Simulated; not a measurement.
The elements of this relaxed trial crystal are hidden behind letters.

```
lattice vectors (Å)
   3.6890    0.0000    0.0000
  -1.8445    3.1947    0.0000
   0.0000    0.0000    9.4559
fractional positions
X 0.3333 0.6667 0.1857
X 0.0000 0.0000 0.5000
X 0.6667 0.3333 0.8143
Z 0.6667 0.3333 0.3546
Z 0.3333 0.6667 0.6454
```

These are results of DFT PBE, scalar-relativistic, plane waves, PAW, not measurements. The final run on the 5-atom cell used 420 eV, a Γ-centred 12×12×4 mesh, 0.10 eV smearing and no spin polarisation.

| Item | Value |
| --- | --- |
| Space group | P-3m1 (No. 164) |
| Conventional cell | a = 3.689 Å, c = 9.456 Å |
| Volume per atom | 22.29 Å³ |
| Density | 6.69 g/cm³ |
| Formation energy | −2.14 eV/atom |
| Gap on the 12×12×4 mesh of the 5-atom cell | 0 eV (a metal) |

Energies are uncorrected and count from the elements' standard states at the same level.

Question: X is a lanthanide and Z is a p-block element of period 2. Which elements are they?

Answer: X = La, Z = O, so the formula is La3O2. Density times volume gives a mean mass of 6.69 × 22.29/1.6605 = 89.8 u per atom, and this set has 89.7 u. Around La on a site of symmetry 3m lie 3 O at 2.66 Å; around La on a site of symmetry -3m lie 6 O at 2.54 Å; O is surrounded by 6 La at 2.54–2.66 Å. Other sets within the hints have nearly the same mass, so mass alone doesn't settle it; this one was computed.

An odd number of electrons in the primitive cell allows no gap without spin; a larger cell or a magnetic state could open one. The cell is a metal run without spin; a magnetic state may lie lower. A structure relaxed within its symmetry needn't be a true minimum.

Wall time of the runs with 5 atoms in the input, where recorded: PBE single point, 8.9 s; PBE cell relaxation (2 runs), 3.3 to 4 min each. They ran on one thread of Intel Xeon at 2.5 GHz (Skylake/Cascade Lake). Launch command: `dft run input.yaml --threads 1 --pin off --max-ram 2560MiB --backend cpu --events-out ev --progress --plain --runs-dir out`. Each time covers all that its run computed. The hosts were shared, so the times are rough. The program was a development build.
